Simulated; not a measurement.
Level of theory: DFT PBE, scalar-relativistic, plane waves, PAW. Settings: cutoff 420 eV, Γ-centred meshes spaced at most about 0.3 Å⁻¹, and about 0.25 Å⁻¹ or finer for metals (2π included), Gaussian smearing. Spin is collinear in cells that carry moments; the others ran without spin or lost their moments.

These are static total energies at zero pressure.

Question: Which of these relaxed structures of Sc3Te is the lowest in energy?
A.
(no moments)
```
Sc Te
1.0
     3.44320    0.00000    0.00000
    -1.72160    2.98190    0.00000
     0.00000    0.00000   10.66504
Sc Te
3 1
Direct
  0.66667 0.33333 0.23230
  0.66667 0.33333 0.76770
  0.33333 0.66667 0.00000
  0.66667 0.33333 0.50000
```

B.
(parallel moments up to 0.3 μB)
```
Sc Te
1.0
     0.00000    3.57164    3.57164
     3.57164    0.00000    3.57164
     3.57164    3.57164    0.00000
Sc Te
3 1
Cartesian
  1.7858 1.7858 1.7858
  5.3575 5.3575 5.3575
  3.5716 3.5716 3.5716
  0.0000 0.0000 0.0000
```

C.
(no moments)
```
Sc Te
1.0
     6.36757    0.00000    0.00000
    -3.18378    5.51448    0.00000
     0.00000    0.00000    5.10651
Sc Te
6 2
Direct
  0.33426 0.16713 0.75000
  0.83287 0.16713 0.75000
  0.83287 0.66574 0.75000
  0.66574 0.83287 0.25000
  0.16713 0.83287 0.25000
  0.16713 0.33426 0.25000
  0.66667 0.33333 0.25000
  0.33333 0.66667 0.75000
```

Answer: C. The next of these, B, lies 240 meV/atom higher. Forms: C Ni3Sn (D0_19) type, P6_3/mmc; B BiF3 (D0_3) type, Fm-3m; A P-6m2. Counting Sc atoms around Te (those within 1.25 times the shortest such distance or 1.15 times the sum of covalent radii, 1.27 where that leaves under three; a plus sign parts nearer from farther groups): C has Te 12; B has Te 8+6; A has Te 2. Origin: A and B, invented; C, reached from a Materials Project cell. Shaken at random and relaxed again, A falls into a cell with space group R3m (No. 160), 0.41 eV/atom lower, so it is a saddle point or a shallow minimum. Shaken at random and relaxed again, C came back. The lowest form computed isn't among them: it has the TiAl3 (D0_22) type, space group I4/mmm (No. 139), 23.0 Å³/atom and lies 21 meV/atom below the best shown.

Spin–orbit coupling, which can matter for Te, is left out. The magnetic state reached may not be the lowest. Cells without such a test can be saddle points. Some candidate types were left out of the draw beforehand, so a known form may be missing.
